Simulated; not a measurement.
This guess for SnSe2 is about to be relaxed.

```
Sn Se
1.0
    -3.19725    5.32874    3.19725
     3.19725   -5.32874    3.19725
     3.19725    5.32874   -3.19725
Sn Se
2 4
Direct
  0.25000 0.25000 0.00000
  0.75000 0.75000 0.00000
  0.11800 0.79100 0.90900
  0.88200 0.20900 0.09100
  0.61800 0.70900 0.32700
  0.38200 0.29100 0.67300
```

Level of theory: DFT PBE, scalar-relativistic, plane waves, PAW. Cutoff 420 eV, Gaussian smearing, Γ-centred meshes. Cell and atoms relax first on a coarse mesh, the cell is then made exact in the group found at 0.06 to 0.08 Å, and last on a converged mesh; the steps can't lower the symmetry of their start. No spin polarisation.

A guess keeps its type if space group and coordination stay and the shape of the cell changes little (axis ratios within about 15 %, angles within 6°); the volume may change.

**Question.** Does it keep its structure type, or change into something else?

**Answer.** It keeps its type. The symmetry stays Ibam (No. 72). The volume per atom grows by 13.7 %, from 36.3 to 41.3 Å³. The shortest distance goes from 2.43 Å (Sn–Se) to 2.58 Å (Sn–Se). Counting neighbours within 15 % of an atom's shortest distance, the start has Se 2, Sn 4 and the end Se 2, Sn 4.

Energies over the elements count from the elements' standard structures at the same level, with no fitted energy shifts. The references include grey tin.

**Question.** At what energy does it end?

**Answer.** −0.292 eV/atom.

The last run used a 6×6×6 mesh for its 6-atom cell and Gaussian smearing of 0.02 eV. No dispersion correction is applied, so the spacing and binding between layers, chains or molecules are poorly described. The reference form of Se is held partly by dispersion forces, which this level lacks. Symmetry constrained the relaxation, so the result can be a saddle point. Another cell of the same search, in P-3m1, lies 50 meV/atom lower, so this cell isn't the stable form at this level.

Run times: 3 of the runs behind this (PBE cell relaxation; inputs of 3 to 6 atoms) needed 12 to 74 s of wall time each, on one thread of AMD EPYC 9R45 (Zen 5). Launch command: `dft run input.yaml --threads 1 --pin off --max-ram 2560MiB --backend cpu --events-out ev --progress --plain --runs-dir out`. The hosts were shared, and the program was a development build.
